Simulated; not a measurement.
# WSe2: relaxation, part 2 of 2

The task: find the equilibrium structure of WSe2.

DFT PBE+D3(BJ), scalar-relativistic, plane waves, PAW. Earlier steps stand in the parts before.

## 4. The relaxation

The input, input.yaml:

```yaml
crystal:
  lattice:
    - [3.2856884213, 0.0, 0.0]
    - [-1.6428442106, 2.8454896417, 0.0]
    - [0.0, 0.0, 32.0]
  atoms:
    - { symbol: W, position: [0.0, 0.0, 0.5] }
    - { symbol: Se, position: [0.3333333333, 0.6666666667, 0.5526392633] }
    - { symbol: Se, position: [0.3333333333, 0.6666666667, 0.4473607367] }
  periodic: [true, true, false]
basis:
  ecutwfc: 420
kpoints:
  mp_grid: { grid: [9, 9, 1] }
hamiltonian:
  xc: pbe
  dispersion: d3bj
scf:
  occupations: { method: gaussian, width: 0.02 }
output:
  forces: true
  stress: true
  eigenvalues: true
relax:
  adjacent_minimum: "off"
  f_tol: 0.005
  max_steps: 80
  cell: { stress_2d_tol: 0.02 }
```

Run with:

```
dft run input.yaml --threads 1 --pin off --max-ram 3072MiB --backend cpu --events-out ev --progress --plain --runs-dir out
```

Standard output, shortened:

```text
Warning: RAYON_NUM_THREADS=1 ignored (pool sized by the plan → 1); use --threads N
[...]
Pseudopotentials: kind: paw
Pseudopotential: W, paw, valence charge 14, recommended cutoff 420 eV (normal), W.paw
Pseudopotential: Se, paw, valence charge 16, recommended cutoff 420 eV (normal), Se.paw
Functional definition: PBE
[...]
Crystal: 3 atoms, lattice volume = 299.181 Å³
Basis set: ecut = 420 eV, 5951 PW (Γ), exchange–correlation on 48×48×432 points (8 copies of the dense FFT grid, shifted against one another)
Bands: 28, of which v1, the nominal top of the filled ones, is band 23 counted from 1 (22 counted from 0)
Symmetry: 12 space group operations
Space group: P-6m2 (ITA 187), of the structure as read, at distance tolerance 6.7e-5 Å
k-points: 12 of 81 (time reversal used)
[...]
  atom   1  W     -0.00000000     0.00000000     0.00000000
  atom   2  Se     0.00000000    -0.00000000     0.00331687
  atom   3  Se     0.00000000    -0.00000000    -0.00331687
[...]
--- 2D stress c σ (N/m, compression-positive) ---
       -0.005317      -0.000000       0.000000
       -0.000000      -0.005317       0.000000
        0.000000       0.000000       0.000000
  P = ½ c Tr σ = -0.0053 N/m
--- Band table (eV; the first three rows and the last of 12) ---
[...]
--- Relaxed structure (1 steps of the walk, 1 accepted, 1 SCFs on fresh bases) ---
  F+E_penalty+E_count = -21325.66027006 eV   max|allowed force component| = 3.317e-3 eV/Å   (the final SCF, on the basis selected at the relaxed cell)
  cell:  # Å, volume = 299.1806 Å³
    - [3.2856884212617867, -2.8867542429907034e-11, 0.0]
    - [-1.6428442106058934, 2.8454896417475277, 0.0]
    - [0.0, 0.0, 32.0]
  atoms:
    - { symbol: W, position: [0.0, -2.8783559898885975e-17, 0.5] }
    - { symbol: Se, position: [0.3333333333333333, 0.6666666666666666, 0.5526392633] }
    - { symbol: Se, position: [0.3333333333333333, 0.6666666666666666, 0.4473607367] }
```

Run time: 22 s. Hardware: 1 thread of Intel Xeon Platinum 8259CL at 2.50GHz (Skylake/Cascade Lake), shared host; peak memory 0.54 GiB.

Step by step:

```csv
step,E - E(step 1) (eV/cell),largest force component (eV/Å),pressure (GPa),volume (Å³)
1,0.0000,0.0034,n/a,299.18
2,0.0000,0.0033,n/a,299.18
```

Step 1 is the start. Step 2 repeats the geometry before it on a plane-wave basis chosen anew for that cell, so its energy need not be comparable with the rows above.

|  | before | after | change |
| --- | --- | --- | --- |
| a (Å) | 3.286 | 3.286 | 0.0 % |
| b (Å) | 3.286 | 3.286 | 0.0 % |
| shortest distance (Å) | 2.537 | 2.537 | 0.0 % |
| space group (0.01 Å) | P-6m2 | P-6m2 | same |

Forces and stress were held to the start's 12 operations: a distortion of lower symmetry was not tested.

## 5. Outcome

The summary covers parts 1 to 2.

```
            quantity                                                                        value
        relaxed cell  a = 3.286 Å, b = 3.286 Å, c = 32.000 Å, α = 90.00°, β = 90.00°, γ = 120.00°
space group (0.01 Å)                                                              P-6m2 (No. 187)
     gap on the mesh                                                                      1.67 eV
```

What this shows: These runs have no spin-orbit coupling; with W it would split and shift bands. Near these geometries the D3 coefficients change with coordination, as the log warns; steps in energy, slope or pressure can stem from that.

These are semilocal Kohn-Sham gaps, which aren't the measured quantity. Such gaps usually fall short of the measured ones.
